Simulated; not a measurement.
# Relaxation path: Ti (triangular monolayer)

DFT, PBE, PAW with the program's default frozen-core files, scalar-relativistic; a Γ-centred 12×12×1 k mesh, Fermi–Dirac smearing of 0.03 eV, no spin polarisation. The run relaxes the plane's vectors and the atoms.

Command: `dft run input.yaml --threads 2 --pin off --max-ram 4096MiB --backend cpu --events-out ev --progress --plain --runs-dir out` It took 8 s on 2 threads of Arm Neoverse V1 (shared host), peak memory 0.41 GiB.

```yaml
crystal:
  lattice:
    - [3.2, 0.0, 0.0]
    - [-1.6, 2.7712812921, 0.0]
    - [0.0, 0.0, 22.0]
  atoms:
    - { symbol: Ti, position: [0.0, 0.0, 0.5] }
  periodic: [true, true, false]
kpoints:
  mp_grid: { grid: [12, 12, 1] }
scf:
  occupations: { method: fermi_dirac, width: 0.03 }
hamiltonian:
  xc: pbe
  pseudopotentials: { kind: paw }
output:
  forces: true
  stress: true
relax:
  f_tol: 0.01
  max_steps: 60
  cell: {}
```

The program lengthens the vector along the normal, which doesn't repeat.

Each step lists its free energy a cell above the last geometry, the cell vectors (Å), and Cartesian positions (Å) with forces (eV/Å).

The first step:

```
step 1  dF = 738.08 meV
  cell 3.2000 0.0000 0.0000  -1.6000 2.7713 0.0000  0.0000 0.0000 23.8000
  Ti 0.0000 0.0000 11.0000   0.0000 0.0000 0.0000
```

**Question.** Where does the relaxation end, and by which steps?

**Answer.** After 6 geometries, with a shortest distance of 2.665 Å. The further steps:
```
step 2  dF = 404.02 meV
  cell 3.0440 0.0000 0.0000  -1.5220 2.6362 0.0000  0.0000 0.0000 23.8000
  Ti 0.0000 0.0000 11.0000   0.0000 0.0000 0.0000
step 3  dF = 148.16 meV
  cell 2.8880 0.0000 0.0000  -1.4440 2.5011 0.0000  0.0000 0.0000 23.8000
  Ti 0.0000 0.0000 11.0000   0.0000 0.0000 0.0000
step 4  dF = 14.97 meV
  cell 2.7320 0.0000 0.0000  -1.3660 2.3660 0.0000  0.0000 0.0000 23.8000
  Ti 0.0000 0.0000 11.0000   0.0000 0.0000 0.0000
step 5  dF = 1.33 meV
  cell 2.6452 0.0000 0.0000  -1.3226 2.2908 0.0000  0.0000 0.0000 23.8000
  Ti 0.0000 0.0000 11.0000   0.0000 0.0000 0.0000
step 6  dF = 0.00 meV
  cell 2.6655 0.0000 0.0000  -1.3327 2.3084 0.0000  0.0000 0.0000 23.8000
  Ti 0.0000 0.0000 11.0000   0.0000 0.0000 0.0000
step 7  dF = 0.86 meV  (same geometry on a basis chosen anew; earlier energies don't compare to the last digit)
  cell 2.6655 0.0000 0.0000  -1.3327 2.3084 0.0000  0.0000 0.0000 23.8000
  Ti 0.0000 0.0000 11.0000   0.0000 0.0000 0.0000
```
